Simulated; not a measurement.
All numbers below come from DFT PBE, scalar-relativistic, plane waves, PAW. All cells share a 420 eV cutoff and Γ-centred k meshes spaced about 0.3 Å⁻¹ or finer (0.25 for metals, 2π included). No spin polarisation.

All energies are static (0 K, no zero-point motion).

Compare these two cells of Nb2SnB2O, each relaxed at this level.

1.

Space group P-3m1 (No. 164). a = 3.358 Å, b = 3.358 Å, c = 9.473 Å, α = 90.00°, β = 90.00°, γ = 120.00°
```tsv
atom	site	symmetry	x	y	z
Nb	2c	3m.	0.0000	0.0000	0.2968
Sn	1a	-3m.	0.0000	0.0000	0.0000
B	2d	3m.	0.3333	0.6667	0.1736
O	1b	-3m.	0.0000	0.0000	0.5000
```

2.

Space group Cmmm (No. 65). a = 6.178 Å, b = 9.375 Å, c = 3.250 Å, α = 90.00°, β = 90.00°, γ = 90.00°
```
atom  site  symmetry       x       y       z
  Nb    4i       m2m  0.5000  0.2013  0.0000
  Sn    2d       mmm  0.0000  0.0000  0.5000
   B    4f     ..2/m  0.2500  0.2500  0.5000
   O    2b       mmm  0.5000  0.0000  0.0000
```

Question: Which is lower in energy, and by how much?

Answer: Cell 2 is lower, by 162 meV/atom. Cell 1 has space group P-3m1 (No. 164), 15.4 Å³/atom and no gap on its mesh; cell 2 has space group Cmmm (No. 65), 15.7 Å³/atom and no gap. Counting B, Nb or Sn atoms around O (for each partner element, those within 1.25 times its shortest distance or 1.15 times the sum of covalent radii, where it is the nearest in units of that sum or under 1.3), cell 1 and cell 2 both have O 2. Both come from trial cells of a structure search, whose lowest cell (Cmcm, 15.0 Å³/atom) lies 33 meV/atom below the lower of the two.

A magnetic state wasn't ruled out in cells without spin, among them P-3m1. Cells relaxed within their symmetry can be saddle points. Some structure types and database cells were kept out of the candidates from the start, so a known form may be missing.

Cost: 3 of the runs behind this (PBE cell relaxation; inputs of 6 to 12 atoms) took 70 s to 5.1 min of wall time each, on one thread of Arm Neoverse V1. Launch command: `dft run input.yaml --threads 1 --pin off --max-ram 2560MiB --backend cpu --events-out ev --progress --plain --runs-dir out`. The hosts were shared with other jobs. The program was a development build.
